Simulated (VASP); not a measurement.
Wanted: the native input for a VASP 6.6.1 run.

- Task: single point
- Functional: PBE
- Potentials or basis: VASP PAW PBE potentials, release 64 (Li_sv, Br)
- Cutoff: 520 eV
- k mesh: 6 × 6 × 6
- Occupations: gaussian, width 0.01 eV
- Spin: no spin polarisation
- Dipole correction: no
- Further INCAR settings: ALGO = Normal; EDIFF = 1e-07; NBANDS = 12

The structure of LiBr lies in POSCAR:

```
LiBr
1.0
    3.5196097916      0.0000000000      0.0000000000
    0.0000000000      3.5196097916      0.0000000000
    0.0000000000      0.0000000000      3.5196097916
Li Br
1 1
Direct
    0.0000000000      0.0000000000      0.0000000000
    0.5000000000      0.5000000000      0.5000000000
```

The cell was built by a generator and needn't be a form met in nature.

The input as run:

INCAR

```
PREC     = Accurate       # precision mode
ENCUT    = 520            # plane-wave cutoff, eV
EDIFF    = 1E-7           # SCF threshold, eV
ISMEAR   = 0              # smearing method
SIGMA    = 0.01           # smearing width, eV
LREAL    = False          # projectors in reciprocal space
LASPH    = True           # aspherical terms in the spheres
NELM     = 80             # most SCF steps
ALGO     = Normal         # electronic algorithm
ISIF     = 2              # what is computed and relaxed
LWAVE    = False          # write WAVECAR
LCHARG   = True           # write CHGCAR
GGA      = PE             # functional
LELF     = True           # ELF
LVHAR    = True         
NBANDS   = 12             # bands
```

KPOINTS

```
Automatic mesh
0
Gamma
  6 6 6
```

Potentials or basis: VASP PAW PBE potentials, release 64 (Li_sv, Br).

Run with:

```sh
$ cat potpaw_PBE.64/Li_sv/POTCAR potpaw_PBE.64/Br/POTCAR > POTCAR
$ mpirun -np 1 vasp_std > vasp.out
```

Results of the run:

```
Band gap on the k mesh : 3.08 eV, indirect (least direct gap 3.92 eV)
```

Run time: 13 s on 1 thread of AMD EPYC 7R13 Processor (Zen 3), with other jobs on the host, peak memory 0.12 GiB.
